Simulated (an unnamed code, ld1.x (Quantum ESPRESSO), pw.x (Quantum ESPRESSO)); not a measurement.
Equation-of-state test of one PAW potential (Sr)

```
Element                 : Sr
Generator               : ld1.x (Quantum ESPRESSO) 7.5
Type                    : PAW
Functional              : PBE
Relativity              : scalar-relativistic
Frozen core             : [Ar] 3d10
Valence charge          : 10
Reference configuration : 4s2 4p6 4d0 5s1.75 5p0 (charge +0.25)
Partial waves           : 4s (bound): rcut 2.00, rcutus 2.75 bohr; 5s (bound): rcut 2.00, rcutus 2.75 bohr; 4p (bound): rcut 2.10, rcutus 2.90 bohr; 5p (bound, empty): rcut 2.10, rcutus 2.90 bohr; 4d (bound, empty): rcut 3.30, rcutus 4.00 bohr; 4d channel at 0.9 Ry: rcut 3.30, rcutus 4.00 bohr
Local potential         : all-electron potential smoothed inside 3.75 bohr (lloc = -1)
Core correction         : none
Augmentation charge     : BESSEL, radius 1.65 bohr
```

Atomic tests: cutoffs needed: 12 Ry and 18 Ry (the cutoffs (Ry, on a coarse ladder) from which the occupation-weighted sum of valence levels, in a spherical-Bessel basis at the reference potential, stays within 10 and 1 mRy of its value at 400 Ry); ghost test: no extra level below or beside the all-electron valence levels (s, p, d, f tested) (spherical-Bessel basis up to 400 Ry, 20 bohr box); configuration tests: test run stopped at test 5 of 7 (negative rho), 3 before it not solved.

Crystal test: fcc Sr in pw.x 7.5, no spin, 10³ k-points, Fermi–Dirac smearing 0.01 Ry, cutoffs 40/320 Ry. The reference is all-electron LAPW (unnamed code) with the same functional, mesh and smearing; V0 and B0 come from Birch–Murnaghan fits to the pressures at five volumes. Errors are pseudo minus all-electron; Δ is the rms difference of the E(V) curves that follow from these fits, minima aligned, over ±6 % about the mean V0. Mesh and smearing are coarse, so the numbers serve the comparison and aren't converged zero-temperature values; the lattice is a test structure that the element need not adopt.

```csv
V (Å³/atom),P all-electron (GPa),P pseudo (GPa)
52.388,0.67,0.84
53.766,0.32,0.49
55.145,0.01,0.15
56.524,-0.28,-0.14
57.902,-0.53,-0.40
```

All-electron: a0 = 6.043 Å (V0 = 55.17 Å³/atom), B0 = 11.8 GPa.

Pseudopotential: mean pressure error (GPa): +0.15; a0 (Å): 6.068; a0 error (%): +0.41; B0 error (%): +0.8; Δ (meV/atom): 1.8. Atomic configuration tests: test run stopped at test 5 of 7 (negative rho), 3 before it not solved.

Task: At the middle volume, how do free energy and pressure move when the wave cutoff is lowered (ecutrho held at 320 Ry)?

Result:

```
cutoff (Ry)  shift of F (meV/atom)  shift of P (GPa)
         18                  +13.1             +0.01
         24                   +3.5             -0.05
         32                   +1.0             -0.01
```

The run at the middle volume (47 k-points, 27 iterations) took about 49 s on one core of a shared host (Neoverse-V2, 96 threads, 742 GiB, load 50).
